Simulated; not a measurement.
# Is this MoW3 structure stable?

The structure comes from a generated guess, relaxed at this level; another structure or a mixture of phases may lie lower.

Method: DFT PBE, scalar-relativistic, plane waves, PAW. Plane waves to 420 eV, a 14×14×8 mesh through Γ for the 4-atom cell and 0.10 eV Gaussian smearing; no spin polarisation.

```
Mo W
1.0
     3.17710    0.00000    0.00000
     0.00000    3.17710    0.00000
     0.00000    0.00000    6.35836
Mo W
1 3
Direct
  0.00000 0.00000 0.00000
  0.50000 0.50000 0.24920
  0.00000 0.00000 0.50000
  0.50000 0.50000 0.75080
```

Energies over the elements count from the elements' standard structures at the same level, with no fitted energy shifts.

**Question.** These tests were run: energy against the elements; random kick, then relaxation without symmetry; phonons on a 2×2×1 q mesh. What do they show?

**Answer.**

```
                                         test                         result
                  energy against the elements                   0.00 eV/atom
random kick, then relaxation without symmetry                        returns
                    phonons on a 2×2×1 q mesh  no imaginary mode on the mesh
```

It fails none of these tests outright. Whether a mixture of other phases lies lower isn't tested here. Undecided within the accuracy: energy against the elements.

For metals, differences of a few meV/atom aren't resolved. Spin–orbit coupling, which can matter for W, is left out. The kick test ran on a coarse mesh. The run for the phonons used a 14×14×8 k mesh and Fermi–Dirac smearing of 0.15 eV.

Wall time of the runs, where recorded: PBE single point (2 runs, 4 atoms), 4.6 to 17 s each; PBE cell relaxation (3 runs, 4 atoms), 21 s to 2.4 min each; PBE phonon run, 27 min. They ran on one thread of Intel Xeon at 2.7 GHz. Launch command: `dft run input.yaml --threads 1 --pin off --max-ram 2560MiB --backend cpu --events-out ev --progress --plain --runs-dir out`. Each time covers all that its run computed. The hosts were shared with other jobs. The program was a development build.
